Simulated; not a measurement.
Free-standing sheet of ZnS (a trial structure of the antiPbO type):

```
Zn S
1.0
     3.94552    0.00000    0.00000
     0.00000    3.94552    0.00000
     0.00000    0.00000   30.00000
Zn S
2 2
Direct
  0.00000 0.00000 0.50000
  0.50000 0.50000 0.50000
  0.00000 0.50000 0.54534
  0.50000 0.00000 0.45466
```

Computed with DFT PBE+D3(BJ), scalar-relativistic, plane waves, PAW. Plane waves to 420 eV, a k mesh through Γ of 6×6×1 on the computed 4-atom cell and Gaussian smearing (0.02 eV); no spin polarisation. No periodic images along c.

Without a field its gap is 2.92 eV.

Q: An external electric field is applied along +c with the atoms held. How do the gap, the energy and the largest force respond?

A:
```json
{"field (V/Å)": "-0.20", "gap": "2.92 eV", "ΔE (meV/cell)": "-7.3", "largest force (eV/Å)": "0.043"}
{"field (V/Å)": "+0.10", "gap": "2.92 eV", "ΔE (meV/cell)": "-1.8", "largest force (eV/Å)": "0.021"}
{"field (V/Å)": "+0.20", "gap": "2.92 eV", "ΔE (meV/cell)": "-7.3", "largest force (eV/Å)": "0.043"}
{"field (V/Å)": "+0.35", "gap": "2.92 eV", "ΔE (meV/cell)": "-22.2", "largest force (eV/Å)": "0.078"}
```

Cost: 5 runs of about 3.7 core-minutes in all, on Arm Neoverse V2, Arm Neoverse V1 (shared hosts).